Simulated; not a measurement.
The calculation used DFT PBE, scalar-relativistic, plane waves, PAW. All cells share a 420 eV cutoff and Γ-centred k meshes spaced at most about 0.3 Å⁻¹ (about 0.25 or finer for metals, 2π included). No spin polarisation.

All energies are static (0 K, no zero-point motion).

Problem. Order these relaxed structures of SnS4 by energy, lowest first, with the energy over the lowest of them.
A. Space group R-3m (No. 166), trigonal, a = 3.787 Å, c = 32.214 Å. Sn is surrounded by 6 S at 2.62 Å; S on its first site is surrounded by 3 Sn at 2.62 Å; S on its second site has 3 S at 2.28 Å.
B. Space group Im-3m (No. 229), cubic, a = 6.146 Å. Sn is surrounded by 8 S at 2.66 Å; S has 2 Sn at 2.66 Å and 6 S at 3.07 Å.
C. Space group I-43m (No. 217), cubic, a = 6.261 Å. Around Sn lie 4 S at 2.46 Å and 4 S at 2.97 Å; S has 1 Sn at 2.46 Å, 1 Sn at 2.97 Å and 6 S at 3.16 Å.
D. Space group F-43m (No. 216), cubic, a = 9.537 Å. Around Sn lie 4 S at 2.46 Å; S is surrounded by 1 Sn at 2.46 Å and 3 S at 2.72 Å.

Solution. A (0 meV/atom), C (598 meV/atom), B (663 meV/atom), D (680 meV/atom). Counting S atoms around Sn (those within 1.25 times the shortest such distance or 1.15 times the sum of covalent radii, 1.27 where that leaves under three; a plus sign parts nearer from farther groups): A has Sn 6; C has Sn 4+4; B has Sn 8; D has Sn 4. A holds S–S nets (shortest 2.28 Å) (bonds between like non-metal atoms; other contacts aren't counted). All come from invented guesses. Even the lowest of the cells shown lies +0.04 eV/atom against the elements.

For metals, differences of a few meV/atom aren't resolved. No dispersion correction is applied, so the spacing and binding between layers, chains or molecules are poorly described (R-3m, F-43m), and this can change margins and order among such cells. Cells relaxed within their symmetry can be saddle points. Some candidate types were left out of the draw beforehand, so a known form may be missing.
